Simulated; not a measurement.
## What settings do to one calculation: Mg started on a Zn site in spinel ZnGa2O4, 14 atoms, charge 0

unnamed code (PAW, plane waves), atoms fixed. The base input:

```yaml
crystal:
  lattice:
    - [0.000000, 4.170008, 4.170008]
    - [4.170008, 0.000000, 4.170008]
    - [4.170008, 4.170008, 0.000000]
  atoms:
    - { symbol: Mg, position: [0.125953, 0.122036, 0.107743] }
    - { symbol: Zn, position: [0.864500, 0.892243, 0.867559] }
    - { symbol: Ga, position: [0.484928, 0.530033, 0.505283] }
    - { symbol: Ga, position: [0.532185, 0.495814, 0.999189] }
    - { symbol: Ga, position: [0.503878, 0.993383, 0.523659] }
    - { symbol: Ga, position: [0.998869, 0.503536, 0.475886] }
    - { symbol: O, position: [0.282337, 0.266899, 0.232281] }
    - { symbol: O, position: [0.214951, 0.314210, 0.718371] }
    - { symbol: O, position: [0.255953, 0.685869, 0.270661] }
    - { symbol: O, position: [0.740673, 0.238423, 0.250180] }
    - { symbol: O, position: [0.757882, 0.728211, 0.269907] }
    - { symbol: O, position: [0.713794, 0.760531, 0.726678] }
    - { symbol: O, position: [0.737381, 0.289065, 0.745760] }
    - { symbol: O, position: [0.296001, 0.773438, 0.715093] }
kpoints:
  mp_grid: { grid: [2, 2, 2], shift: [0.5, 0.5, 0.5] }
hamiltonian:
  xc: pbesol
scf:
  occupations: { method: fermi_dirac, width: 0.01 }
output:
  forces: true
  eigenvalues: true
  stress: true
  populations: true
```

Command:

```sh
dft run in.yaml --threads 8 --pin off --max-ram 13300MiB --runs-dir r --events-out ev --progress --plain
```

It converged in 8 iterations and 1.8 s of wall time on 8 threads of a Neoverse-V2 processor, on a host shared with other runs; peak host memory 0.55 GiB; largest force component 5.15 eV/Å, pressure 6.56 GPa. The cutoff was the default, 420 eV. The base isn't a converged reference: it has few k points, and its atoms are unrelaxed. Each run below changes the keys shown and caps the iterations.

| run | changed | ending | iterations | free energy less the base (meV per atom) | rms change of forces (eV/Å) | change of pressure (GPa) | wall time (s, shared host) |
| --- | --- | --- | --- | --- | --- | --- | --- |
| 1 | ecutwfc 350 eV, dispersion rvv10, mixing algorithm linear, max_iter 100 | refused | – | – | – | – | – |
| 2 | dr2_threshold 1e-09, max_iter 90, k points the Γ point alone | converged | 13 | 572.4 | 0.700 | 4.89 | 0.7 CPU |
| 3 | xc_grid 2 (2 is the default), accuracy high, max_iter 90 | converged | 12 | 0.0 | 0.000 | 0.00 | 1.3 CPU |
| 4 | occupations cold, max_iter 2 | not converged | – | – | – | – | – |
| 5 | xc pbe0, max_iter 90 | converged | 17 | other zero | 0.167 | -1.03 | 15 CPU |
| 6 | xc lda, occupations methfessel_paxton, max_iter 100 | converged | 8 | other zero | 0.158 | -6.39 | 1 CPU |
| 7 | occupations fixed, initial_magnetization 8, max_iter 70 | refused | – | – | – | – | – |
| 8 | xc_grid 3 (2 is the default), max_iter 50, k points a 1×1×2 mesh centred on Γ | converged | 10 | 292.0 | 0.342 | 2.72 | 0.8 CPU |

«Other zero»: another functional, charge or dispersion term moves the zero of energy, so the difference says nothing of accuracy.

Runs with exact exchange count the iterations of all their loops.

Q: Which changes leave the result alone, and which of the same physical model moves the forces most?

A: The forces move by under 0.002 eV/Å in run 3. Run 2 (dr2_threshold 1e-09, max_iter 90, k points the Γ point alone) moves them most among the runs with the same functional, charge and dispersion term, by 0.700 eV/Å.

Q: Why did some runs give no result?

A: - run 1: YAML parse error: error: line 30 column 24: unknown variant `linear`, expected one of auto, anderson, broyden, msr1
- run 4: did not converge after 2 iterations: dr2 = 3.87e-3 (threshold 1.00e-7), under the density mixer `msr1`, which `scf.mixing.algorithm: auto` chose by the deck's other keys (type `scf.mixing.algorithm: msr1` to keep it);
- run 7: inconsistent input (scf.occupations.method, magnetization): a σ = 0 step fill (method: fixed, or a smearing width below the step floor) with no hard lock on the total moment puts the same N_el/2 bands in each spin channel, which gives a total moment of zero, …
